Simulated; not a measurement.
input.yaml

```yaml
crystal:
  lattice:
    - [-1.5882666077, 1.5882666077, 1.5882666077]
    - [1.5882666077, -1.5882666077, 1.5882666077]
    - [1.5882666077, 1.5882666077, -1.5882666077]
  atoms:
    - { symbol: W, position: [0.0, 0.0, 0.0] }
hamiltonian:
  xc: blyp
  pseudopotentials:
    kind: paw
    paw:
      W: "pseudopotentials/W.paw"
basis:
  ecutwfc: 420
  fft_grid_basis: typed
kpoints:
  mp_grid: { grid: [22, 22, 22], shift: [0, 0, 0] }
magnetization:
  spin_polarized: false
scf:
  occupations: { method: fermi_dirac, width: 0.1 }
output:
  stress: true
```

Terminal output

```
Engine: dft, x86_64-unknown-linux-gnu
Pseudopotentials: kind: paw
Pseudopotential: W, paw, valence charge 14, recommended cutoff 420 eV (normal) 
Functional definition: BLYP
  parameter beta = 0.0042
  parameter a = 0.04918
  parameter b = 0.132
  parameter c = 0.2533
  parameter d = 0.349
  exchange = b88_x(beta = beta)
  correlation = lyp_c(a = a, b = b, c = c, d = d)
Crystal: 1 atoms, lattice volume = 16.026 Å³
Basis set: ecut = 420 eV, 321 PW (Γ), exchange–correlation on 40×40×40 points (8 copies of the dense FFT grid, shifted against one another)
Bands: 11, of which v1, the nominal top of the filled ones, is band 7 counted from 1 (6 counted from 0)
Symmetry: 48 space group operations
Space group: Im-3m (ITA 229), of the structure as read, at distance tolerance 2.5e-5 Å
k-points: 328 of 10648
Non-local potential: W, projectors of the file, l = 0: 3, l = 1: 2, l = 2: 2, l = 3: 1
PAW form: soft (Blöchl's): semilocal exchange-correlation on the pseudo side does not see the compensation charge
PAW frozen core: W, regenerated for the run's functional, and the local potential with it (the file was generated under x = pbe(κ = 0.804, μ = 0.2195149727645171), c = pbe(β = 0.06672455060314922))
PAW one-centre angular grid: W, 590 points (default); XC on 64 Gauss nodes
Initial density: superposition of atomic densities (neutral atoms: chi_scale 0, normalization atom), corrected by the library's trained network
Initial wavefunctions: pseudopotential atomic-orbital guess
Functional: x = b88, c = lyp
SCF iter   1: F=—  HF=-10408.909610 eV  |F-HF|=—  |Δ(HF+E_count)|=         —  Δρ=1.04e-2  dr2=1.80e-2  ethr=1.77e-3  ⟨swp⟩=5.0  Hψ=19028  notcnv=0
SCF iter   2: F=—  HF=-10408.903319 eV  |F-HF|=—  |Δ(HF+E_count)|=   6.29e-3  Δρ=3.33e-3  dr2=1.05e-3  ethr=1.29e-4  ⟨swp⟩=2.3  Hψ=7305  notcnv=0
SCF iter   3: F=—  HF=-10408.903316 eV  |F-HF|=—  |Δ(HF+E_count)|=   2.74e-6  Δρ=1.01e-3  dr2=6.08e-5  ethr=7.49e-6  ⟨swp⟩=2.2  Hψ=4375  notcnv=0
SCF iter   4: F=—  HF=-10408.903341 eV  |F-HF|=—  |Δ(HF+E_count)|=   2.46e-5  Δρ=7.35e-5  dr2=3.37e-7  ethr=4.34e-7  ⟨swp⟩=2.4  Hψ=5887  notcnv=0
iter 5 did not close the SCF: its close was put off for the readings that it lacked (scf_convergence_deferred on its scf_iter line)
SCF iter   5: F=-10408.903341 eV  HF=-10408.903341 eV  |F-HF|=2.34e-8  |Δ(HF+E_count)|=   1.84e-7  Δρ=1.53e-5  dr2=2.87e-8  ethr=2.40e-9  ⟨swp⟩=2.0  Hψ=5791  notcnv=0
SCF iter   6: F=-10408.903341 eV  HF=-10408.903341 eV  |F-HF|=3.44e-10  |Δ(HF+E_count)|=   1.23e-8  Δρ=1.96e-6  dr2=4.72e-10  ethr=2.05e-10  ⟨swp⟩=2.0  Hψ=12473  notcnv=0
SCF 1 converged in 6 iterations: F = -10408.903341 eV  dr2 = 4.72e-10
SCF converged after 6 iterations
Free energy (F): -10408.903341 eV
Harris-Foulkes:  -10408.903341 eV  (|F-HF|=3.44e-10)
Internal energy: -10408.885423 eV  (E = F + TS)
E sigma→0 (E₀):  -10408.894382 eV
Entropy (-TS):   -0.017918 eV (-17.918 meV/atom)
Fermi energy:    22.857586 eV
--- Per-component energies (eV) ---
  E_band       = -77.906157
  E_kinetic    = 450.831698
  E_local      = -609.185309  (includes V_loc(G=0)·N_el)
  E_nonlocal   = 0.607284
  E_hartree    = 219.230066
  E_xc         = -263.138733
  E_vxc        = -233.971484  (∫ρ·V_xc dr)
  E_paw        = -8590.701945  (= ΣΔE_a)
  E_vpaw       = -124.649032  (= ΣTr[D̂ρ^β])
  E_aug_tail   = -0.000056  (compensation charges beyond the density's cutoff)
  E_ewald      = -1616.718434
  E_core_change = 0.190007  (= ΣΔE_core)
  E_smearing   = -0.017918  (= −TS)
  E_closure    = 0.000000  (closes the sum)
  Σ components = -10408.903341   (vs F -10408.903341, Δ=0.00e0)
--- Stress (GPa, compression-positive) ---
       12.200435      -0.000000       0.000000
       -0.000000      12.200435       0.000000
        0.000000       0.000000      12.200435
  P = ⅓ Tr σ = 12.2004 GPa (122.004 kbar)
```

Run time: the BLYP equation of state behind this needed 5.5 s of wall time on 2 threads (processor not recorded). The program was a development build.
